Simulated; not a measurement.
# Relaxation of CsCl-type CaTl, step by step

The computed numbers are results of PBE, scalar-relativistic (no spin polarisation) in a plane-wave PAW code at 420 eV, 6×6×3 k-mesh, Gaussian smearing of 0.05 eV. The datasets are the program's generated set soft_2.

The compound is reported in the structure type of the start.

```yaml
crystal:
  lattice:
    - [3.902908525, 0.0, 0.0]
    - [0.0, 3.902908525, 0.0]
    - [0.0, 0.0, 7.80581705]
  atoms:
    - { symbol: Ca, position: [-0.002784469, 0.0432864385, -0.0161223941] }
    - { symbol: Tl, position: [0.482555604, 0.5060489672, 0.2522671813] }
    - { symbol: Ca, position: [-0.0268336453, 0.0434040295, 0.4895604918] }
    - { symbol: Tl, position: [0.534561282, 0.504776495, 0.7529800944] }
basis:
  ecutwfc: 420
  ecutrho_ratio: 4
kpoints:
  mp_grid: { grid: [6, 6, 3] }
hamiltonian:
  xc: pbe
scf:
  occupations: { method: gaussian, width: 0.05 }
output:
  forces: true
  stress: true
  eigenvalues: true
relax:
  f_tol: 0.02
  max_steps: 80
  cell: { stress_tol: 0.2 }
```

Launched as:
```sh
dft run input.yaml --threads 2 --pin off --max-ram 2662MiB --backend cpu --events-out ev --progress --plain --runs-dir out
```

Positions (Å) and forces (eV/Å) at the first step:

```xyz
4
Lattice="3.903 0.000 0.000 0.000 3.903 0.000 0.000 0.000 7.806" Properties=species:S:1:pos:R:3:forces:R:3 pbc="T T T"
Ca   -0.011    0.169   -0.126    0.160   -0.311    0.378
Tl    1.883    1.975    1.969    0.023    0.278   -0.236
Ca   -0.105    0.169    3.821    0.236   -0.304    0.099
Tl    2.086    1.970    5.878   -0.419    0.337   -0.241
```

Task: Where does the relaxation end?

Result: After 8 further evaluations the energy is 30.1 meV/atom lower and the largest force component 0.015 eV/Å; space group P1.
```xyz
4
Lattice="3.845 0.005 -0.004 0.005 3.863 0.005 -0.008 0.011 8.029" Properties=species:S:1:pos:R:3 pbc="T T T"
Ca   -0.014    0.091   -0.042
Tl    1.915    2.033    1.964
Ca   -0.011    0.098    3.975
Tl    1.901    2.038    5.978
```

The course:

```
step  E − E(end) (meV/atom)  largest force component (eV/Å)  P (GPa)  a (Å)  b (Å)  c (Å)  accepted
   1                  30.14                           0.419     0.48  3.903  3.903  7.806       yes
   2                   2.43                           0.087    -0.15  3.908  3.912  7.830       yes
   3                   0.84                           0.003     0.04  3.898  3.904  7.816       yes
   4                   0.83                           0.001     0.01  3.897  3.905  7.822       yes
   5                   0.81                           0.003    -0.02  3.893  3.905  7.836       yes
   6                   0.75                           0.005    -0.04  3.888  3.904  7.854       yes
   7                   0.41                           0.004    -0.03  3.874  3.897  7.895       yes
   8                   0.01                           0.015    -0.06  3.845  3.863  8.029       yes
   9                   0.00                           0.015    -0.06  3.845  3.863  8.029       yes
```

Late in the path the plane-wave basis is renewed for the changed cell, which shifts energy and pressure at the same geometry (Pulay error), so rows before the renewal hold an offset.

Step 8 in full:

```xyz
4
Lattice="3.845 0.005 -0.004 0.005 3.863 0.005 -0.008 0.011 8.029" Properties=species:S:1:pos:R:3:forces:R:3 pbc="T T T"
Ca   -0.014    0.091   -0.042    0.002    0.009   -0.003
Tl    1.915    2.033    1.964   -0.005   -0.008    0.006
Ca   -0.011    0.098    3.975   -0.013    0.008   -0.010
Tl    1.901    2.038    5.978    0.015   -0.009    0.008
```

It ran for 92 s on 2 threads of Arm Neoverse V1 (shared host), peak memory 0.44 GiB.

For elements this heavy, spin–orbit coupling would shift levels and gaps; it isn't included here. The k-mesh is coarse, so small energy differences aren't converged.
